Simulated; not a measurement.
The calculation used DFT PBE, scalar-relativistic, plane waves, PAW. All cells share a 420 eV cutoff and Γ-centred k meshes spaced at most about 0.3 Å⁻¹ (about 0.25 or finer for metals, 2π included). Spin is collinear in cells that carry moments; the others ran without spin or lost their moments.

All energies are static (0 K, no zero-point motion).

Compare these two cells of CsReAs4, each relaxed at this level.

A. (parallel moments up to 3.9 μB)

```
Cs Re As
1.0
     0.00000    4.35273    4.35273
     4.35273    0.00000    4.35273
     4.35273    4.35273    0.00000
Cs Re As
1 1 4
Cartesian
  4.3527 4.3527 4.3527
  2.1764 2.1764 2.1764
  7.8063 5.2519 5.2519
  5.2519 7.8063 5.2519
  5.2519 5.2519 7.8063
  7.8063 7.8063 7.8063
```

B. (no moments)

```
Cs Re As
1.0
     7.21989    0.00000    0.00000
    -3.60994    6.25261    0.00000
     0.00000    0.00000    3.28593
Cs Re As
1 1 4
Direct
  0.66667 0.33333 0.00000
  0.00000 0.00000 0.00000
  0.33333 0.66667 0.00000
  0.68993 0.84497 0.50000
  0.15503 0.84497 0.50000
  0.15503 0.31007 0.50000
```

Question: Which would you expect to be lower, and how large is the difference?

Answer: B is lower, by 0.80 eV/atom. A has space group F-43m (No. 216), 27.5 Å³/atom and no gap on its mesh; B has space group P-6m2 (No. 187), 24.7 Å³/atom and no gap. Counting As atoms around Cs and Re (those within 1.25 times the shortest such distance or 1.15 times the sum of covalent radii; the shortest distance is added where it is long for a bond), A has Cs 12, Re 12 from 3.6 Å and B has Cs 15, Re 6. A holds As–As units of three or more atoms (shortest 2.54 Å); in B the shortest As–As distance is 2.77 Å, near bonding range too. Their magnetic states differ too. The denser one is the lower, and pressure would at first widen the difference. Even the lower one lies +0.19 eV/atom against the reference forms of the elements (uncorrected), so neither is stable at this level. Both come from invented guesses.

These runs have no spin–orbit coupling, which can matter for Re. The magnetic state reached may not be the lowest. Cells relaxed within their symmetry can be saddle points. Some candidate types were left out of the draw beforehand, so a known form may be missing.
